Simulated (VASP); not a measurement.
Write the native input for VASP 6.6.1 that does the following.

| Item | Value |
| --- | --- |
| Task | single point |
| Functional | PBE |
| Potentials or basis | VASP PAW PBE potentials, release 64 (Rh_pv) |
| Cutoff | 520 eV |
| k mesh | 20 × 20 × 3 |
| Occupations | methfessel-paxton, width 0.1 eV |
| Spin | no spin polarisation |
| Dipole correction | no |
| Further INCAR settings | ALGO = Normal; EDIFF = 1e-06 |

The structure of Rh (an interface model) lies in POSCAR:

```
Rh
1.0
    2.7076391100      0.0000000000      0.0000000000
   -1.3538195600      2.3448842800      0.0000000000
    0.0000000000      0.0000000000     26.5293329800
Rh
12
Direct
    0.0000000000      0.0000000000      0.0000000000
    0.3333330000      0.6666670000      0.0833333500
    0.6666670000      0.3333330000      0.1666666900
    0.0000000000      0.0000000000      0.2500000400
    0.3333330000      0.6666670000      0.3333333800
    0.6666670000      0.3333330000      0.4166667300
    0.0000000000      0.0000000000      0.5000000800
    0.6666670000      0.3333330000      0.5833334200
    0.3333330000      0.6666670000      0.6666667700
    0.0000000000      0.0000000000      0.7500001100
    0.6666670000      0.3333330000      0.8333334600
    0.3333330000      0.6666670000      0.9166668100
```

The cell was built by a generator and needn't be a form met in nature.

These files were run (other wordings do the same):

INCAR

```
SYSTEM = Rh
PREC     = Accurate       ! precision mode
ENCUT    = 520            ! plane-wave cutoff, eV
EDIFF    = 1E-6           ! SCF threshold, eV
ISMEAR   = 1              ! smearing method
SIGMA    = 0.1            ! smearing width, eV
LREAL    = .False.        ! projectors in reciprocal space
LASPH    = .True.         ! aspherical terms in the spheres
NELM     = 80             ! most SCF steps
ALGO     = Normal         ! electronic algorithm
ISIF     = 2              ! what is computed and relaxed
LWAVE    = .False.        ! write WAVECAR
LCHARG   = .False.        ! write CHGCAR
GGA      = PE             ! functional
KPAR     = 4
```

KPOINTS

```
Automatic mesh
0
Gamma
  20 20 3
  0 0 0
```

Potentials or basis: VASP PAW PBE potentials, release 64 (Rh_pv).

Command:

```console
$ cat potpaw_PBE.64/Rh_pv/POTCAR > POTCAR
$ mpirun -np 4 vasp_std > vasp.out
```

It gave:

```json
{
  "Pressure": "0.3 GPa",
  "Largest force": "0.086 eV/Å",
  "Band gap on the k mesh": "none (metal or under the smearing width)"
}
```

Run time: 9.8 min on 4 MPI ranks on Intel(R) Xeon(R) Platinum 8259CL CPU @ 2.50GHz (Skylake/Cascade Lake), with other jobs on the host, peak memory 0.99 GiB a rank.
